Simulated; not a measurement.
The calculation used an electronic-structure code, DFT PBE, scalar-relativistic, plane waves, PAW. All cells share a 420 eV cutoff and Γ-centred k meshes spaced at most about 0.3 Å⁻¹ (about 0.25 or finer for metals, 2π included). No spin polarisation in the final relaxations.

These are static total energies at zero pressure. All come from trial cells, and lower structures may exist.

**Question.** These unrelaxed guesses for Mg3Si2N are each relaxed within their symmetry. Order them by the energy at which they end, lowest first.
A.

```
CELL_PARAMETERS angstrom
3.38661 0.00000 0.00000
0.00000 3.38661 0.00000
0.00000 0.00000 7.42219
ATOMIC_POSITIONS crystal
Mg 0.50000 0.50000 0.00000
Mg 0.00000 0.50000 0.38200
Mg 0.50000 0.00000 0.61800
Si 0.00000 0.50000 0.73400
Si 0.50000 0.00000 0.26600
N 0.00000 0.00000 0.00000
```

B.

```
CELL_PARAMETERS angstrom
3.15797 0.00000 0.00000
0.00000 3.15797 0.00000
0.00000 0.00000 10.55650
ATOMIC_POSITIONS crystal
Mg 0.00000 0.00000 0.00000
Mg 0.00000 0.00000 0.71455
Mg 0.00000 0.00000 0.28545
Si 0.50000 0.50000 0.84736
Si 0.50000 0.50000 0.15264
N 0.50000 0.50000 0.50000
```

C.

```
CELL_PARAMETERS angstrom
4.37004 0.00000 0.00000
-2.18502 3.78456 0.00000
0.00000 0.00000 6.01862
ATOMIC_POSITIONS crystal
Mg 0.66667 0.33333 0.24374
Mg 0.66667 0.33333 0.75626
Mg 0.33333 0.66667 0.50000
Si 0.00000 0.00000 0.16152
Si 0.00000 0.00000 0.83848
N 0.00000 0.00000 0.50000
```

D.

```
CELL_PARAMETERS angstrom
4.24181 0.00000 0.00000
-2.12091 3.67352 0.00000
0.00000 0.00000 6.76279
ATOMIC_POSITIONS crystal
Mg 0.66667 0.33333 0.64463
Mg 0.33333 0.66667 0.35537
Mg 0.00000 0.00000 0.50000
Si 0.66667 0.33333 0.25459
Si 0.33333 0.66667 0.74541
N 0.00000 0.00000 0.00000
```

**Answer.** B (ends in P4/mmm, 0 meV/atom), C (ends in P-6m2, 54 meV/atom), A (ends in P-4m2, 189 meV/atom), D (ends in P-3m1, 275 meV/atom). Even the lowest end lies +0.08 eV/atom against the elements.

A magnetic state wasn't ruled out in cells without spin, among them P4/mmm, P-3m1. Cells relaxed within their symmetry can be saddle points. Some types were kept out of the candidates beforehand, so the set may lack a known form.

Cost: 4 of the runs behind this (PBE cell relaxation; inputs of 6 atoms) took 1.9 to 2.9 min of wall time each, on one thread of Intel Xeon at 2.5 GHz (Skylake/Cascade Lake). Launch command: `dft run input.yaml --threads 1 --pin off --max-ram 2560MiB --backend cpu --events-out ev --progress --plain --runs-dir out`. The hosts were shared, so the times are rough. The program was a development build.
